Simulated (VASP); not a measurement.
# Nb2N in VASP: further runs

Runs on Nb2N. Level: PBE+D3(BJ). Tasks: single point.

Everything below comes from runs of VASP 6.6.1. Logs are shortened: lines on timing, memory, paths and dates and some standing lists are left out, and cuts for length are marked.

## Step 1: The slab as given

The cell holds a slab with vacuum, 3 atoms: a = 3.115 Å, b = 3.115 Å, c = 30.000 Å, α = 90.00°, β = 90.00°, γ = 120.00°.

The cell was built by a generator and needn't be a form met in nature.

## Step 2: Single point, PBE+D3(BJ)

Input file INCAR:

```
SYSTEM = Nb2N
ALGO = Fast
DIPOL = 0.5 0.5 0.500
EDIFF = 1E-7
ENCUT = 520
GGA = PE
IDIPOL = 3
ISIF = 2
ISMEAR = 0
IVDW = 12
LASPH = .True.
LCHARG = .False.
LDIPOL = .True.
LREAL = .False.
LWAVE = .False.
NBANDS = 22
NELM = 100
PREC = Accurate
SIGMA = 0.1
```

Input file KPOINTS:

```
k-points
0
Gamma
  15 15 1
  0 0 0
```

Input file POSCAR:

```
Nb2N
1.0
    3.1151694038      0.0000000000      0.0000000000
   -1.5575847019      2.6978158407      0.0000000000
    0.0000000000      0.0000000000     30.0000000000
Nb N
2 1
Direct
    0.3333333333      0.6666666667      0.5377452424
    0.6666666667      0.3333333333      0.4622547576
    0.0000000000      0.0000000000      0.5000000000
```

Potentials or basis: VASP PAW PBE potentials, release 64 (Nb_sv, N).

The run is started by

```console
> cat potpaw_PBE.64/Nb_sv/POTCAR potpaw_PBE.64/N/POTCAR > POTCAR
> mpirun -np 1 vasp_std > vasp.out
```

OUTCAR:

```text
SYSTEM = Nb2N
   EDIFF = 1E-7
   ENCUT = 520
   GGA = PE
   ISIF = 2
   ISMEAR = 0
   IVDW = 12
   LASPH = .True.
   LREAL = .False.
   NELM = 100
   PREC = Accurate
 IVDW          = 12

 ion  position               nearest neighbor table
   1  0.333  0.667  0.538-   3 2.13   3 2.13   3 2.13   2 2.89   2 2.89   2 2.89
   2  0.667  0.333  0.462-   3 2.13   3 2.13   3 2.13   1 2.89   1 2.89   1 2.89
   3  0.000  0.000  0.500-   1 2.13   2 2.13   1 2.13   2 2.13   2 2.13   1 2.13

  LATTYP: Found a hexagonal cell.
 ALAT       =     3.1151694038
 C/A-ratio  =     9.6302948929

  Lattice vectors:

 A1 = (   3.1151694038,   0.0000000000,   0.0000000000)
 A2 = (  -1.5575847019,   2.6978158407,   0.0000000000)
 A3 = (   0.0000000000,   0.0000000000,  30.0000000000)

Analysis of symmetry for initial positions (statically):
=====================================================================
 Subroutine PRICEL returns:
 Original cell was already a primitive cell.

 Routine SETGRP: Setting up the symmetry group for a
 hexagonal supercell.

 Subroutine GETGRP returns: Found 12 space group operations
 (whereof 12 operations were pure point group operations)
 out of a pool of 24 trial point group operations.

The static configuration has the point symmetry D_3d.

Analysis of symmetry for dynamics (positions and initial velocities):
=====================================================================
 Subroutine PRICEL returns:
 Original cell was already a primitive cell.

 Routine SETGRP: Setting up the symmetry group for a
 hexagonal supercell.

 Subroutine GETGRP returns: Found 12 space group operations
 (whereof 12 operations were pure point group operations)
 out of a pool of 24 trial point group operations.

The dynamic configuration has the point symmetry D_3d.

 Subroutine INISYM returns: Found 12 space group operations
 (whereof 12 operations are pure point group operations),
 and found     1 'primitive' translations

----------------------------------------------------------------------------------------

                                     Primitive cell

  volume of cell :     252.1246

  direct lattice vectors                    reciprocal lattice vectors
     3.115169404  0.000000000  0.000000000     0.321009830  0.185335112  0.000000000
    -1.557584702  2.697815841  0.000000000     0.000000000  0.370670223  0.000000000
     0.000000000  0.000000000 30.000000000     0.000000000  0.000000000  0.033333333

  length of vectors
     3.115169404  3.115169404 30.000000000     0.370670223  0.370670223  0.033333333

  position of ions in fractional coordinates (direct lattice)
     0.333333333  0.666666667  0.537745242
     0.666666667  0.333333333  0.462254758
     0.000000000  0.000000000  0.500000000

  ion indices of the primitive-cell ions
   primitive index   ion index
                 1           1
                 2           2
                 3           3

----------------------------------------------------------------------------------------

 KPOINTS: k-points

Automatic generation of k-mesh.
 Grid dimensions read from file:
 generate k-points for:   15   15    1

 Generating k-lattice:

  Cartesian coordinates                     Fractional coordinates (reciprocal lattice)
     0.021400655  0.012355674  0.000000000     0.066666667  0.000000000  0.000000000
     0.000000000  0.024711348  0.000000000     0.000000000  0.066666667  0.000000000
     0.000000000  0.000000000  0.033333333     0.000000000  0.000000000  1.000000000

  Length of vectors
     0.024711348  0.024711348  0.033333333

  Shift w.r.t. Gamma in fractional coordinates (k-lattice)
     0.000000000  0.000000000  0.000000000

 Subroutine IBZKPT returns following result:
 ===========================================

 Found     27 irreducible k-points:

 Following reciprocal coordinates:
            Coordinates               Weight
  0.000000  0.000000  0.000000      1.000000
  0.066667  0.000000  0.000000      6.000000
  0.133333  0.000000  0.000000      6.000000
  0.200000  0.000000  0.000000      6.000000
  0.266667  0.000000  0.000000      6.000000
  0.333333  0.000000  0.000000      6.000000
[... 16 lines left out ...]
  0.333333  0.200000  0.000000     12.000000
  0.400000  0.200000  0.000000      6.000000
 [... further k-points ...]
   k-points           NKPTS =     27   k-points in BZ     NKDIM =     27   number of bands    NBANDS=     22
   number of dos      NEDOS =    301   number of ions     NIONS =      3
   total plane-waves  NPLWV = 129024
   dimension x,y,z NGX =    24 NGY =   24 NGZ =  224
   dimension x,y,z NGXF=    48 NGYF=   48 NGZF=  448
   ions per type =               2   1
   NGX,Y,Z   is equivalent  to a cutoff of  12.81, 12.81, 12.41 a.u.
   NGXF,Y,Z  is equivalent  to a cutoff of  25.62, 25.62, 24.83 a.u.
 SYSTEM =  Nb2N
   PREC   = accura    normal or accurate (medium, high low for compatibility)
   ISTART =      0    job   : 0-new  1-cont  2-samecut
   ICHARG =      2    charge: 1-file 2-atom 10-const
   ISPIN  =      1    spin polarized calculation?
   LNONCOLLINEAR =      F non collinear calculations
   LSORBIT =      F    spin-orbit coupling
   LASPH  =      T    aspherical Exc in radial PAW
   ENCUT  =  520.0 eV  38.22 Ry    6.18 a.u.   5.79  5.79 55.78*2*pi/ulx,y,z
   NELM   =    100;   NELMIN=  2; NELMDL= -5     # of ELM steps
   EDIFF  = 0.1E-06   stopping-criterion for ELM
   LREAL  =      F    real-space projection
   EDIFFG = 0.1E-05   stopping-criterion for IOM
   NSW    =      0    number of steps for IOM
   IBRION =     -1    ionic relax: 0-MD 1-quasi-New 2-CG
   NFREE  =      0    steps in history (QN), initial steepest desc. (CG)
   ISIF   =      2    stress and relaxation
   ISYM   =      2    0-nonsym 1-usesym 2-fastsym
   POTIM  = 0.5000    time-step for ionic-motion
   TEBEG  =    0.0;   TEEND  =   0.0 temperature during run
   PSTRESS=    0.0 pullay stress
   NELECT =      31.0000    total number of electrons
   NUPDOWN=      -1.0000    fix difference up-down
   EMIN   =  10.00;   EMAX   =-10.00  energy-range for DOS
   EFERMI =   0.00;   METHOD = LEGACY
   ISMEAR =     0;   SIGMA  =   0.10  broadening in eV -4-tet -1-fermi 0-gaus
   EFERMI_NEDOS =   21; number of points for ismear=-14 and -15
   IALGO  =     68    algorithm
   IMIX   =      4    mixing-type and parameters
     AMIX     =   0.40;   BMIX     =  1.00
     AMIX_MAG =   1.60;   BMIX_MAG =  1.00
  volume/ion in A,a.u.               =      84.04       567.14
  Fermi-wavevector in a.u.,A,eV,Ry     =   0.814061  1.538352  9.016519  0.662695
  Thomas-Fermi vector in A             =   1.923900
   LORBIT       =      0    0 simple, 1 ext, 2 COOP (PROOUT), +10 PAW based schemes
   GGA     = PE    functional components
   LHFCALC =     F    Hartree Fock is set to
   AEXX    =    0.0000 exact exchange contribution
   IVDW    =    12    specifies the selected vdW correction
   LEPSILON=     F    determine dielectric tensor
   LRPA    =     F    only Hartree local field effects (RPA)
 non-spin polarized calculation
 RMM-DIIS sequential band-by-band and
 Gauss-broadening in eV      SIGMA  =   0.10
  energy-cutoff  :      520.00
  volume of cell :      252.12
 maximum number of plane-waves:      6828
 NGX is ok and might be reduce to    24
   NGX = 11   NGY = 11   NGZ =111

 number of electron      30.9999998 magnetization

 dipolmoment           0.000000      0.000000      0.000000 electrons x Angstroem

 Free energy of the ion-electron system (eV)
  ---------------------------------------------------
  ext. energy  EPLUGINS =         0.00000000
  ---------------------------------------------------
  free energy    TOTEN  =       -28.53832197 eV

  energy without entropy =      -28.53082640  energy(sigma->0) =      -28.53457418

 E-fermi :  -1.8683     XC(G=0):  -2.7325

 val. band max:       -1.8817593938   @ k =   0.2000   0.0000   0.0000
 cond. band min:      -1.8654375921   @ k =   0.2667   0.1333   0.0000
 fundamental gap:      0.0163218017
 Fermi energy:        -1.8683129469

 k-point     1 :       0.0000    0.0000    0.0000
  band No.  band energies     occupation
      1     -57.4421      2.00000
      2     -57.2833      2.00000
      3     -34.0991      2.00000
      4     -33.1913      2.00000
      5     -33.1447      2.00000
      6     -33.1447      2.00000
[... 14 lines left out ...]
     21       0.2291      0.00000
     22       1.7174      0.00000

 k-point     2 :       0.0667    0.0000    0.0000
  band No.  band energies     occupation
      1     -57.4369      2.00000
      2     -57.2813      2.00000
      3     -34.0909      2.00000
      4     -33.2314      2.00000
      5     -33.1578      2.00000
      6     -33.1419      2.00000
[... 14 lines left out ...]
     21       0.3660      0.00000
     22       0.4083      0.00000

 k-point     3 :       0.1333    0.0000    0.0000
  band No.  band energies     occupation
      1     -57.4222      2.00000
      2     -57.2756      2.00000
      3     -34.0687      2.00000
      4     -33.3322      2.00000
      5     -33.1922      2.00000
      6     -33.1523      2.00000
[... 14 lines left out ...]
     21       0.6389      0.00000
     22       1.3011      0.00000
[... 476 lines left out ...]
 k-point    23 :       0.3333    0.2000    0.0000
  band No.  band energies     occupation
      1     -57.2963      2.00000
      2     -57.2539      2.00000
      3     -33.9852      2.00000
      4     -33.8294      2.00000
      5     -33.6129      2.00000
      6     -33.3712      2.00000
[... 14 lines left out ...]
     21       2.4699      0.00000
     22       2.9463      0.00000

 k-point    24 :       0.4000    0.2000    0.0000
  band No.  band energies     occupation
      1     -57.2880      2.00000
      2     -57.2562      2.00000
      3     -33.9816      2.00000
      4     -33.8532      2.00000
      5     -33.6151      2.00000
      6     -33.3949      2.00000
[... 14 lines left out ...]
     21       2.6089      0.00000
     22       2.9919      0.00000

 [... further k-points ...]

------------------------ aborting loop because EDIFF is reached ----------------------------------------

 vacuum level on the upper side and lower side of the slab       (xc-potential included)        -0.008        -0.008

 Edisp (eV)   -0.96000

 E8    (eV) :    -0.4598

  FORCE on cell =-STRESS in cart. coord.  units (eV):
  Direction    XX          YY          ZZ          XY          YZ          ZX
  --------------------------------------------------------------------------------------
  -------------------------------------------------------------------------------------
  Total      -0.14642    -0.14642    -0.10543     0.00000     0.00000     0.00000
  in kB      -0.93048    -0.93048    -0.66995     0.00000     0.00000     0.00000
  external pressure =       -0.84 kB  Pullay stress =        0.00 kB

 VOLUME and BASIS-vectors are now :
 -----------------------------------------------------------------------------
  energy-cutoff  :      520.00
  volume of cell :      252.12
      direct lattice vectors                 reciprocal lattice vectors
     3.115169404  0.000000000  0.000000000     0.321009830  0.185335112  0.000000000
    -1.557584702  2.697815841  0.000000000     0.000000000  0.370670223  0.000000000
     0.000000000  0.000000000 30.000000000     0.000000000  0.000000000  0.033333333

 POSITION                                       TOTAL-FORCE (eV/Angst)
 -----------------------------------------------------------------------------------
     -0.00000      1.79854     16.13236         0.000000      0.000000     -0.026889
      1.55758      0.89927     13.86764        -0.000000      0.000000      0.026889
      0.00000      0.00000     15.00000        -0.000000      0.000000      0.000000
 -----------------------------------------------------------------------------------
    total drift:                               -0.000000      0.000000     -0.000000

  FREE ENERGIE OF THE ION-ELECTRON SYSTEM (eV)
  ---------------------------------------------------
  free  energy   TOTEN  =       -29.4983208454 eV

  energy  without entropy=      -29.4908252768  energy(sigma->0) =      -29.49457306

 vacuum level on the upper side and lower side of the slab         2.781         2.781
```

It took 6.5 min on 1 thread of Intel Xeon Platinum 8488C (Sapphire Rapids), shared host; peak memory 0.43 GiB.

What came out:

- Free energy: -29.4983 eV
- Largest force: 0.027 eV/Å
- Band gap on the k mesh: none (metal or under the smearing width)
- Dispersion energy per atom: -0.320 eV

Forces on the atoms (eV/Å):
```
Nb   0.000  0.000 -0.027
Nb   0.000  0.000  0.027
N    0.000  0.000  0.000
```

(Part 1 of 2 ends here.)
